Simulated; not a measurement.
GdGe2Ru2: reading a single point

```yaml
crystal:
  lattice:
    - [0.00000, 4.26461, 0.00000]
    - [4.26461, 0.00000, 0.00000]
    - [2.13231, 2.13231, -5.01290]
  atoms:
    - { symbol: Ru, position: [0.75000, 0.25000, 0.50000] }
    - { symbol: Ru, position: [0.25000, 0.75000, 0.50000] }
    - { symbol: Gd, position: [0.00000, 0.00000, 0.00000] }
    - { symbol: Ge, position: [0.37500, 0.37500, 0.25000] }
    - { symbol: Ge, position: [0.62500, 0.62500, 0.75000] }
```

The numbers come from plane-wave PAW DFT: PBE, non-collinear spin, 420 eV, 5×5×5 Γ-centred k points, cold occupations (width 0.084 eV). Nothing was relaxed.

Magnetic state (reached from a saved solution, and it need not be the lowest): Gd3 along (0.33, 0.55, -0.77).

(1) Give the spin moments.

(2) What do density and ELF say about some of the short contacts?

(3) Where is the largest force?

(4) Is there a gap?

(5) Give the Bader charges.

(6) Is it stable against the elements?

(7) Is the cell too large or too small?

Origin: a known structure type with other elements, at an estimated volume, so it need not be a known compound. Caveats: the k mesh is coarse if the cell is a metal; f shells without a U or exact exchange are poorly placed.

Results:

(1) Gd3 7.03 μB of spin moment in Bader basins; net size 7.11 μB a cell.

(2) Ru–Ge at 2.47 Å: least valence density 0.48 e/Å³ and ELF 0.40 there. Ge–Ge at 2.51 Å: least valence density 0.42 e/Å³ and ELF 0.64 there. Gd–Ge at 3.27 Å: least valence density 0.13 e/Å³ and ELF 0.11 there. Both are smooth PAW fields, read partly inside the augmentation spheres.

(3) The largest is on Ge5 (and as large on other atoms): 0.92 eV/Å, components (0.00, 0.00, 0.92). It makes 60° with the line to a nearest neighbour, Ru1 at 2.47 Å.

(4) It is a metal, with about 3 states/eV a cell as the mean within 0.25 eV of the Fermi level, mostly Ru d (56 %), Gd d (18 %) and Ge p (13 %).

(5) Bader charges in e: Gd +1.56, Ge -0.21, Ru -0.57. In the mean Gd gives up most and Ru takes most.

(6) -0.63 eV an atom against the elements' usual phases (free molecules for gases, crystals otherwise, with no correction for O₂ or N₂), so it is bound against them; other compounds may still compete. Relaxing would lower it.

(7) The pressure is -2.2 GPa (compression positive), so with the atoms held at these fractions the cell would first shrink; the forces are large, so a full relaxation may end otherwise. The principal stresses -2.7, -2.7, -1.2 GPa differ, so its shape would change too.

Run time: the run behind this (5 atoms in its input) took 4.1 min (wall time) on 2 threads (processor not recorded). The program was a development build.
